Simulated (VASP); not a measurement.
# CdHgTe2 (P-4m2) in VASP: notebook

Aim: see how the results for CdHgTe2 move with the level of theory and the settings. Levels: r2SCAN, PBE. Tasks: single point.

Everything below comes from runs of VASP 6.6.1. Logs are shortened: lines on timing, memory, paths and dates and some standing lists are left out, and cuts for length are marked.

**1. The cell of the first run**

The structure is tetragonal, space group P-4m2 (No. 115). Conventional cell: a = 4.508 Å, b = 4.508 Å, c = 6.549 Å, α = 90.00°, β = 90.00°, γ = 90.00°. Cd (site symmetry -4m2) is surrounded by 4 Te at 2.78 Å. Te (site symmetry 2mm) has 2 Cd at 2.78 Å and 2 Hg at 2.79 Å as nearest neighbours. Hg (site symmetry -4m2) is surrounded by 4 Te at 2.79 Å.

The cell was built by a generator and needn't be a form met in nature.

**2. Single point, r2SCAN (biaxial_xy strain -3.0%)**

The input, POSCAR:

```
CdHgTe2
1.0
    4.5084062511      0.0000000000      0.0000000000
    0.0000000000      4.5084062511      0.0000000000
    0.0000000000      0.0000000000      6.5494635341
Cd Te Hg
1 2 1
Direct
    0.0000000000      0.0000000000      0.0000000000
    0.0000000000      0.5000000000      0.2487723038
    0.5000000000      0.0000000000      0.7512276962
    0.5000000000      0.5000000000      0.5000000000
```

The input, INCAR.step1:

```
PREC = Accurate ; ENCUT = 520
ISMEAR = -1 ; SIGMA = 0.02
LREAL = False ; LASPH = True
NELM = 100 ; NBANDS = 26
GGA = PE ; ALGO = Normal
EDIFF = 1E-4 ; LWAVE = True
LCHARG = False
```

The input, INCAR.step2:

```
PREC = Accurate ; ENCUT = 520
EDIFF = 1E-6 ; ISMEAR = -1
SIGMA = 0.02 ; LREAL = False
LASPH = True ; NELM = 100
ALGO = Normal ; ISIF = 2
LWAVE = False ; LCHARG = False
METAGGA = R2SCAN ; LMIXTAU = True
NBANDS = 26 ; ISTART = 1
```

The input, KPOINTS:

```
regular mesh
0
Gamma
  6 6 4
```

Potentials or basis: VASP PAW PBE potentials, release 64 (Cd, Te, Hg).

The run is started by

```bash
cat potpaw_PBE.64/Cd/POTCAR potpaw_PBE.64/Te/POTCAR potpaw_PBE.64/Hg/POTCAR > POTCAR
cp INCAR.step1 INCAR
mpirun -np 1 vasp_std > vasp.out
cp INCAR.step2 INCAR
mpirun -np 1 vasp_std > vasp.out
```

OUTCAR:

```text
PREC = Accurate
   ENCUT = 520
   EDIFF = 1E-6
   ISMEAR = -1
   LREAL = False
   LASPH = True
   NELM = 100
   ISIF = 2
   METAGGA = R2SCAN
   ISTART = 1

 ion  position               nearest neighbor table
   1  0.000  0.000  0.000-   2 2.78   3 2.78   2 2.78   3 2.78
   2  0.000  0.500  0.249-   1 2.78   1 2.78   4 2.79   4 2.79
   3  0.500  0.000  0.751-   1 2.78   1 2.78   4 2.79   4 2.79
   4  0.500  0.500  0.500-   2 2.79   3 2.79   3 2.79   2 2.79

  LATTYP: Found a simple tetragonal cell.
 ALAT       =     4.5084062511
 C/A-ratio  =     1.4527225741

  Lattice vectors:

 A1 = (   4.5084062511,   0.0000000000,   0.0000000000)
 A2 = (   0.0000000000,   4.5084062511,   0.0000000000)
 A3 = (   0.0000000000,   0.0000000000,   6.5494635341)

Analysis of symmetry for initial positions (statically):
=====================================================================
 Subroutine PRICEL returns:
 Original cell was already a primitive cell.

 Routine SETGRP: Setting up the symmetry group for a
 simple tetragonal supercell.

 Subroutine GETGRP returns: Found  8 space group operations
 (whereof  8 operations were pure point group operations)
 out of a pool of 16 trial point group operations.

The static configuration has the point symmetry D_2d.

Analysis of symmetry for dynamics (positions and initial velocities):
=====================================================================
 Subroutine PRICEL returns:
 Original cell was already a primitive cell.

 Routine SETGRP: Setting up the symmetry group for a
 simple tetragonal supercell.

 Subroutine GETGRP returns: Found  8 space group operations
 (whereof  8 operations were pure point group operations)
 out of a pool of 16 trial point group operations.

The dynamic configuration has the point symmetry D_2d.

 Subroutine INISYM returns: Found  8 space group operations
 (whereof  8 operations are pure point group operations),
 and found     1 'primitive' translations

----------------------------------------------------------------------------------------

                                     Primitive cell

  volume of cell :     133.1226

  direct lattice vectors                    reciprocal lattice vectors
     4.508406251  0.000000000  0.000000000     0.221807873  0.000000000  0.000000000
     0.000000000  4.508406251  0.000000000     0.000000000  0.221807873  0.000000000
     0.000000000  0.000000000  6.549463534     0.000000000  0.000000000  0.152684261

  length of vectors
     4.508406251  4.508406251  6.549463534     0.221807873  0.221807873  0.152684261

  position of ions in fractional coordinates (direct lattice)
     0.000000000  0.000000000  0.000000000
     0.000000000  0.500000000  0.248772304
     0.500000000  0.000000000  0.751227696
     0.500000000  0.500000000  0.500000000

  ion indices of the primitive-cell ions
   primitive index   ion index
                 1           1
                 2           2
                 3           3
                 4           4

----------------------------------------------------------------------------------------

 KPOINTS: regular mesh

Automatic generation of k-mesh.
 Grid dimensions read from file:
 generate k-points for:    6    6    4

 Generating k-lattice:

  Cartesian coordinates                     Fractional coordinates (reciprocal lattice)
     0.036967979  0.000000000  0.000000000     0.166666667  0.000000000  0.000000000
     0.000000000  0.036967979  0.000000000     0.000000000  0.166666667  0.000000000
     0.000000000  0.000000000  0.038171065     0.000000000  0.000000000  0.250000000

  Length of vectors
     0.036967979  0.036967979  0.038171065

  Shift w.r.t. Gamma in fractional coordinates (k-lattice)
     0.000000000  0.000000000  0.000000000

 Subroutine IBZKPT returns following result:
 ===========================================

 Found     30 irreducible k-points:

 Following reciprocal coordinates:
            Coordinates               Weight
  0.000000  0.000000  0.000000      1.000000
  0.166667  0.000000  0.000000      4.000000
  0.333333  0.000000  0.000000      4.000000
  0.500000  0.000000  0.000000      2.000000
  0.166667  0.166667  0.000000      4.000000
  0.333333  0.166667  0.000000      8.000000
[... 16 lines left out ...]
  0.333333  0.000000  0.500000      4.000000
  0.500000  0.000000  0.500000      2.000000
 [... further k-points ...]
   k-points           NKPTS =     30   k-points in BZ     NKDIM =     30   number of bands    NBANDS=     26
   number of dos      NEDOS =    301   number of ions     NIONS =      4
   total plane-waves  NPLWV =  64800
   dimension x,y,z NGX =    36 NGY =   36 NGZ =   50
   dimension x,y,z NGXF=    72 NGYF=   72 NGZF=  100
   ions per type =               1   2   1
   NGX,Y,Z   is equivalent  to a cutoff of  13.27, 13.27, 12.69 a.u.
   NGXF,Y,Z  is equivalent  to a cutoff of  26.55, 26.55, 25.38 a.u.
 SYSTEM =  unknown system
   PREC   = accura    normal or accurate (medium, high low for compatibility)
   ISTART =      1    job   : 0-new  1-cont  2-samecut
   ICHARG =      0    charge: 1-file 2-atom 10-const
   ISPIN  =      1    spin polarized calculation?
   LNONCOLLINEAR =      F non collinear calculations
   LSORBIT =      F    spin-orbit coupling
   LASPH  =      T    aspherical Exc in radial PAW
   ENCUT  =  520.0 eV  38.22 Ry    6.18 a.u.   8.38  8.38 12.18*2*pi/ulx,y,z
   NELM   =    100;   NELMIN=  2; NELMDL=  0     # of ELM steps
   EDIFF  = 0.1E-05   stopping-criterion for ELM
   LREAL  =      F    real-space projection
   EDIFFG = 0.1E-04   stopping-criterion for IOM
   NSW    =      0    number of steps for IOM
   IBRION =     -1    ionic relax: 0-MD 1-quasi-New 2-CG
   NFREE  =      0    steps in history (QN), initial steepest desc. (CG)
   ISIF   =      2    stress and relaxation
   ISYM   =      2    0-nonsym 1-usesym 2-fastsym
   POTIM  = 0.5000    time-step for ionic-motion
   TEBEG  =    0.0;   TEEND  =   0.0 temperature during run
   PSTRESS=    0.0 pullay stress
   NELECT =      36.0000    total number of electrons
   NUPDOWN=      -1.0000    fix difference up-down
   EMIN   =  10.00;   EMAX   =-10.00  energy-range for DOS
   EFERMI =   0.00;   METHOD = LEGACY
   ISMEAR =    -1;   SIGMA  =   0.02  broadening in eV -4-tet -1-fermi 0-gaus
   EFERMI_NEDOS =   21; number of points for ismear=-14 and -15
   IALGO  =     38    algorithm
   IMIX   =      4    mixing-type and parameters
     AMIX     =   0.40;   BMIX     =  1.00
     AMIX_MAG =   1.60;   BMIX_MAG =  1.00
  volume/ion in A,a.u.               =      33.28       224.59
  Fermi-wavevector in a.u.,A,eV,Ry     =   1.058665  2.000586 15.249012  1.120771
  Thomas-Fermi vector in A             =   2.193982
   LORBIT       =      0    0 simple, 1 ext, 2 COOP (PROOUT), +10 PAW based schemes
   METAGGA = R2SCAN    functional components
   LHFCALC =     F    Hartree Fock is set to
   AEXX    =    0.0000 exact exchange contribution
   IVDW    =     0    specifies the selected vdW correction
   LEPSILON=     F    determine dielectric tensor
   LRPA    =     F    only Hartree local field effects (RPA)
 non-spin polarized calculation
  energy-cutoff  :      520.00
  volume of cell :      133.12
 maximum number of plane-waves:      3608
 NGX is ok and might be reduce to    36
   NGX = 17   NGY = 17   NGZ = 25

 number of electron      36.0000006 magnetization

 Free energy of the ion-electron system (eV)
  ---------------------------------------------------
  ext. energy  EPLUGINS =         0.00000000
  ---------------------------------------------------
  free energy    TOTEN  =      -121.70494003 eV

  energy without entropy =     -121.70493967  energy(sigma->0) =     -121.70493985

 E-fermi :   2.9151     XC(G=0):  -9.2978

 val. band max:        2.7056816529   @ k =   0.0000   0.0000   0.0000
 cond. band min:       3.1103279642   @ k =   0.0000   0.0000   0.0000
 fundamental gap:      0.4046463112
 Fermi energy:         2.9151486627

 k-point     1 :       0.0000    0.0000    0.0000
  band No.  band energies     occupation
      1      -9.4251      2.00000
      2      -8.7299      2.00000
      3      -6.1399      2.00000
      4      -6.1399      2.00000
      5      -5.9815      2.00000
      6      -5.9352      2.00000
[... 18 lines left out ...]
     25      10.0304      0.00000
     26      11.7437      0.00000

 k-point     2 :       0.1667    0.0000    0.0000
  band No.  band energies     occupation
      1      -9.3363      2.00000
      2      -8.7317      2.00000
      3      -6.1358      2.00000
      4      -6.1238      2.00000
      5      -5.9639      2.00000
      6      -5.9134      2.00000
[... 18 lines left out ...]
     25      10.6578      0.00000
     26      11.1482      0.00000

 k-point     3 :       0.3333    0.0000    0.0000
  band No.  band energies     occupation
      1      -9.1213      2.00000
      2      -8.7658      2.00000
      3      -6.1275      2.00000
      4      -6.0735      2.00000
      5      -5.9338      2.00000
      6      -5.9199      2.00000
[... 18 lines left out ...]
     25       9.8685      0.00000
     26      10.0316      0.00000

 k-point     4 :       0.5000    0.0000    0.0000
  band No.  band energies     occupation
      1      -8.9355      2.00000
      2      -8.8574      2.00000
      3      -6.1231      2.00000
      4      -6.0410      2.00000
      5      -5.9440      2.00000
      6      -5.8734      2.00000
[... 18 lines left out ...]
     25       8.7479      0.00000
     26       8.8775      0.00000
[... 496 lines left out ...]
      1      -9.0965      2.00000
      2      -8.9771      2.00000
      3      -6.1331      2.00000
      4      -6.1147      2.00000
      5      -5.9740      2.00000
      6      -5.9570      2.00000
[... 18 lines left out ...]
     25       9.1091      0.00000
     26       9.2113      0.00000

 k-point    23 :       0.3333    0.0000    0.5000
  band No.  band energies     occupation
      1      -8.9867      2.00000
      2      -8.8961      2.00000
      3      -6.1291      2.00000
      4      -6.0617      2.00000
      5      -5.9364      2.00000
      6      -5.9149      2.00000
[... 18 lines left out ...]
     25       9.5567      0.00000
     26       9.6418      0.00000

 k-point    24 :       0.5000    0.0000    0.5000
  band No.  band energies     occupation
      1      -8.9314      2.00000
      2      -8.8547      2.00000
      3      -6.1270      2.00000
      4      -6.0381      2.00000
      5      -5.9473      2.00000
      6      -5.8749      2.00000
[... 18 lines left out ...]
     25       9.9331      0.00000
     26      10.0123      0.00000

 [... further k-points ...]

------------------------ aborting loop because EDIFF is reached ----------------------------------------

  FORCE on cell =-STRESS in cart. coord.  units (eV):
  Direction    XX          YY          ZZ          XY          YZ          ZX
  --------------------------------------------------------------------------------------
  -------------------------------------------------------------------------------------
  Total        2.5743311      2.5743311      2.1649302      0.0000000      0.0000000      0.0000000
  in kB       30.9829785     30.9829785     26.0556947      0.0000000      0.0000000      0.0000000
  external PRESSURE =      29.3405506 kB  Pullay stress =       0.0000000 kB

 VOLUME and BASIS-vectors are now :
 -----------------------------------------------------------------------------
  energy-cutoff  :      520.00
  volume of cell :      133.12
      direct lattice vectors                 reciprocal lattice vectors
     4.508406251  0.000000000  0.000000000     0.221807873  0.000000000  0.000000000
     0.000000000  4.508406251  0.000000000     0.000000000  0.221807873  0.000000000
     0.000000000  0.000000000  6.549463534     0.000000000  0.000000000  0.152684261

 POSITION                                       TOTAL-FORCE (eV/Angst)
 -----------------------------------------------------------------------------------
      0.00000      0.00000      0.00000         0.000000     -0.000000      0.000000
      0.00000      2.25420      1.62933         0.000000     -0.000000      0.001345
      2.25420      0.00000      4.92014         0.000000      0.000000     -0.001345
      2.25420      2.25420      3.27473         0.000000     -0.000000      0.000000
 -----------------------------------------------------------------------------------
    total drift:                                0.000000      0.000000      0.000000

  FREE ENERGIE OF THE ION-ELECTRON SYSTEM (eV)
  ---------------------------------------------------
  free  energy   TOTEN  =      -121.7049400328 eV

  energy  without entropy=     -121.7049396745  energy(sigma->0) =     -121.70493985
```

Wall time 2.5 min (1 thread of Intel Xeon Platinum 8488C (Sapphire Rapids), shared host); peak memory 0.33 GiB.

What came out:

```yaml
Free_energy: -121.7049 eV
Pressure: 2.9 GPa
Band_gap_on_the_k_mesh: 0.40 eV, direct
```

Caveat: the PAW data sets were made with another functional, which shifts forces and pressure a little; spin-orbit coupling is left out, which moves the levels of the heavy elements.

**3. Single point, PBE (hydrostatic strain +1.2%)**

The input, INCAR:

```
SYSTEM = CdHgTe2
  PREC = Accurate
  ENCUT = 520
  EDIFF = 1E-6
  ISMEAR = -1
  SIGMA = 0.02
  LREAL = .FALSE.
  LASPH = .TRUE.
  NELM = 100
  ALGO = Fast
  ISIF = 2
  LWAVE = .FALSE.
  LCHARG = .FALSE.
  GGA = PE
  NBANDS = 26
```

The input, KPOINTS:

```
regular mesh
0
G
  6 6 4
  0 0 0
```

The input, POSCAR:

```
CdHgTe2
1.0
    4.7041005528      0.0000000000      0.0000000000
    0.0000000000      4.7041005528      0.0000000000
    0.0000000000      0.0000000000      6.6280570965
Cd Te Hg
1 2 1
Direct
    0.0000000000      0.0000000000      0.0000000000
    0.0000000000      0.5000000000      0.2488625337
    0.5000000000      0.0000000000      0.7511374663
    0.5000000000      0.5000000000      0.5000000000
```

Potentials or basis: VASP PAW PBE potentials, release 64 (Cd, Te, Hg).

The run is started by

```bash
cat potpaw_PBE.64/Cd/POTCAR potpaw_PBE.64/Te/POTCAR potpaw_PBE.64/Hg/POTCAR > POTCAR
mpirun -np 1 vasp_std > vasp.out
```

Run time: 50 s. Hardware: 1 thread of Intel Xeon Platinum 8488C (Sapphire Rapids), shared host; peak memory 0.31 GiB.

The run converged. Its results:

| Item | Value |
| --- | --- |
| Free energy | -8.4416 eV |
| Pressure | 0.0 GPa |
| Largest force | 0.017 eV/Å |
| Band gap on the k mesh | none (metal or under the smearing width) |

Forces in eV/Å, atoms in the order of the input:
```
Cd   0.000  0.000  0.000
Te   0.000  0.000 -0.017
Te   0.000  0.000  0.017
Hg   0.000  0.000  0.000
```

Levels at points of the mesh, in eV from the Fermi level:
```tsv
k point	band 16	band 17	band 18	band 19	band 20	band 21
(0.00, 0.00, 0.00)	-0.21	-0.02	-0.01	-0.01	2.30	2.72
(0.50, 0.00, 0.00)	-1.97	-0.89	-0.71	2.16	2.77	5.00
(0.50, 0.50, 0.00)	-1.79	-1.79	-1.73	1.87	2.69	2.72
(0.00, 0.00, 0.50)	-1.17	-0.93	-0.93	1.97	2.59	3.22
(0.50, 0.00, 0.50)	-0.81	-0.70	-0.68	0.82	1.60	5.06
(0.50, 0.50, 0.50)	-2.10	-2.09	-2.09	3.09	3.81	4.68
```

Spin-orbit coupling is left out, which matters for the levels of Hg, Te.
